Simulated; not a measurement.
Input file:

```yaml
crystal:
  lattice:
    - [3.6510736936, 0.0, 0.0]
    - [-1.8255368468, 3.1619225697, 0.0]
    - [0.0, 0.0, 32.0]
  atoms:
    - { symbol: Ca, position: [0.0, 0.0, 0.5] }
    - { symbol: F, position: [0.3333333333, 0.6666666667, 0.5376078387] }
    - { symbol: F, position: [0.3333333333, 0.6666666667, 0.4623921613] }
  periodic: [true, true, false]
basis:
  ecutwfc: 420
kpoints:
  mp_grid: { grid: [12, 12, 1] }
  band_path:
    path:
      - [0, 0, 0]
      - [0.5, 0, 0]
      - [0.3333333333333, 0.3333333333333, 0]
      - [0, 0, 0]
    npoints: 8
hamiltonian:
  xc: pbe
  dispersion: d3bj
scf:
  occupations: { method: gaussian, width: 0.02 }
output:
  forces: true
  stress: true
  eigenvalues: true
  write_density: true
  write_potential: true
  elf: true
  volumetric_format: npy
relax:
  adjacent_minimum: "off"
  f_tol: 0.01
  max_steps: 40
```

Run as
```bash
dft run input.yaml --threads 1 --pin off --max-ram 2560MiB --backend cpu --events-out ev --progress --plain --runs-dir out
```

Level of theory: DFT PBE+D3(BJ), scalar-relativistic, plane waves, PAW.

Abridged output (final results; tables in files aren't shown):

```
WARN: The output density's exchange-correlation potential varies sharply where the density is thin. Do not read a vacuum level from v_tot or v_xc, or from such a field of the output density. On a cell that repeats whose density bears no net charge and no dipole along the vacuum's axis use v_es (v_loc + v_h of the components); under efield.dipole_correction with no amplitude use v_es + v_field, which holds any external_charges[].barrier, or the levels of the report's work_function block, which leave it out; under a non-zero efield.amplitude the vacuum is tilted and has no level; on a cell that repeats and bears such a dipole with no correction it is tilted too, and efield.dipole_correction wi ...
SCF converged after 6 iterations
Free energy (F): -3438.663084 eV
Harris-Foulkes:  -3438.663084 eV  (|F-HF|=7.55e-8)
Internal energy: -3438.663084 eV  (E = F + TS)
E sigma→0 (E₀):  -3438.663084 eV
Fermi energy:    -5.895383 eV
--- Per-component energies (eV) ---
  E_band       = -489.599203
  E_kinetic    = 689.100193
  E_local      = -32915.008727  (includes V_loc(G=0)·N_el)
  E_nonlocal   = 209.598546
  E_hartree    = 16049.568569
  E_xc         = -297.550213
  E_vxc        = -376.521506  (∫ρ·V_xc dr)
  E_paw        = -1258.761178  (= ΣΔE_a)
  E_vpaw       = -195.898065  (= ΣTr[D̂ρ^β])
  E_aug_tail   = 0.004111  (compensation charges beyond the density's cutoff)
  E_ewald      = 14084.591141
  E_disp       = -0.205527  (pairwise vdW)
  E_smearing   =  0.000000  (= −TS)
--- Forces (eV/Å), atoms counted from 1 ---
  atom   1  Ca     0.00000000     0.00000000     0.00000000
  atom   2  F      0.00000000     0.00000000    -0.00309180
  atom   3  F      0.00000000     0.00000000     0.00309180
--- 2D stress c σ (N/m, compression-positive) ---
       -4.114328       0.000000       0.000000
        0.000000      -4.114328       0.000000
        0.000000       0.000000       0.000000
  P = ½ c Tr σ = -4.1143 N/m
--- Band table (eV; the first three rows and the last of 19) ---
  k-point 0: bands = ["-46.5276", "-28.6024", "-28.4976", "-27.4273", "-27.4273", "-26.8471", "-10.7349", "-10.1447", "-10.1447", "-9.6631", "-9.6631", "-8.6391", "-3.2081", "-1.3653 (-1.3653°)", "-1.0120", "-0.7062"]
  k-point 1: bands = ["-46.5256", "-28.5798", "-28.5541", "-27.4313", "-27.3769", "-26.8720", "-10.7133", "-10.1896", "-10.1314", "-9.6858", "-9.6786", "-8.6318", "-3.0490", "-1.4571 (-1.4571°)", "-1.0396", "-0.6609"]
  k-point 2: bands = ["-46.5203", "-28.6879", "-28.5145", "-27.4423", "-27.2601", "-26.9437", "-10.6580", "-10.2979", "-10.0950", "-9.7459", "-9.7204", "-8.6157", "-2.6588", "-1.5799 (-1.5799°)", "-1.0958", "-0.5305"]
  k-point 18: bands = ["-46.4947", "-29.1192", "-28.0328", "-27.5868", "-27.4546", "-26.8216", "-10.4123", "-10.3713", "-10.2356", "-10.1977", "-9.6922", "-8.5828", "-2.5393", "-1.0052", "-0.5544", "-0.1416"]
  ° read free of the cell's end (the report's vacuum.weakly_bound_levels)
--- Relaxed structure (3 steps of the walk, 2 accepted, 0 SCFs on fresh bases) ---
  F+E_penalty+E_count = -3438.66308443 eV   max|allowed force component| = 3.092e-3 eV/Å
  cell:  # Å, volume = 369.4212 Å³
    - [3.65107369, 0.0, 0.0]
    - [-1.82553684, 3.16192256, 0.0]
    - [0.0, 0.0, 32.0]
  atoms:
    - { symbol: Ca, position: [0.0, 0.0, 0.5] }
    - { symbol: F, position: [0.33333333, 0.66666666, 0.53691408] }
    - { symbol: F, position: [0.33333333, 0.66666666, 0.46308591] }
```

The relaxation met its thresholds.

The run took 23 s on 1 thread of Intel(R) Xeon(R) 6975P-C (Granite Rapids), on a shared host, peak memory 0.55 GiB.